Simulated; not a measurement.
## MoSi2-type EuBr2

Method: PBE+U (U_eff = 6 eV on Eu 4f), scalar-relativistic; collinear spin; PAW, 420 eV, Γ-centred 8×8×8 mesh, 0.05 eV Gaussian smearing. The datasets are the program's generated set soft_2.

```
CELL_PARAMETERS angstrom
-1.92652 1.92652 7.20697
1.92652 -1.92652 7.20697
1.92652 1.92652 -7.20697
ATOMIC_POSITIONS crystal
Eu 0.00000 0.00000 0.00000
Br 0.38028 0.38028 0.00000
Br 0.61972 0.61972 0.00000
```

This is a trial structure made by placing the elements on a prototype's sites, so it needn't be the stable form.

Magnetic state: ferromagnetic, site spin moments Eu 6.94 μB.

The run above is the reference. The same cell was run again with other input settings; several of them aren't fit for production, so the rows show the settings' effect and aren't properties of the material.

| keys changed | outcome | ΔE (meV/atom) | P (GPa) | gap on the mesh (eV) | cell moment (μB) | largest force component (eV/Å) | SCF iterations | rough core-seconds | new warnings |
| --- | --- | --- | --- | --- | --- | --- | --- | --- | --- |
| none (reference) | converged | 0.0 | 0.0 | 2.07 | 7.00 | 0.007 | – | – | – |
| hamiltonian.hubbard: {"sites": [{"species": "Eu", "l": "f", "u_eff": 6.0}]} → {"sites": [{"species": "Eu", "l": "f", "u_eff": 5.0}], "double_counting": "amf"}; scf.occupations.width: 0.05 → null; scf.occupations.method: "gaussian" → "tetrahedron" | converged | – | -0.7 | metal | 7.00 | 0.090 | 17 | 80 | band table not solved further; filled band counts differ across k points; tetrahedron derivatives may miss energy slope |

ΔE is the energy with the smearing extrapolated to zero. It is left out where the change alters the Hamiltonian or the spin treatment. The varied runs start from atomic densities (corrected by the program's trained start where that serves), with the default search for lower states unless a row changes it, while the reference went on from a saved state, so a magnet may end in another state whatever the setting.

Question: What happens with these changes: kpoints.mp_grid.grid: [8, 8, 8] → [4, 4, 4]; hamiltonian.pseudopotentials: {"kind": "paw", "source": "jth"}?

Answer: outcome converged, P (GPa) 0.1, gap on the mesh (eV) 1.69, cell moment (μB) 7.00, largest force component (eV/Å) 0.001, SCF iterations 12, rough core-seconds 22, new warnings cutoff below recommended; radial quadrature taken.

Other pseudopotential files need their own cutoff; where it is too low, pressure and moments show the cutoff and not the files.

Around-mean-field double counting counts from each spin's mean occupation, so it hardly shifts a half-filled, fully polarised shell: those rows don't show that a U is idle.

2 further runs (cut off, refused for memory, with changed atoms or starts, or in doubt) are left out.

Of the reference: Spin–orbit coupling, which matters for such heavy elements, is left out. The run wasn't fully tested for a lower electronic state. Site moments are of spin, integrated over atomic spheres. The structure is built of weakly bound layers, and this functional has no dispersion term, so their spacing and all that hangs on it (volume, the soft elastic constants, low modes, dielectric constants) are poorly given.

Hardware for the timed run behind this: 2 threads of Arm Neoverse N1. The host was shared, and the program was a development build.
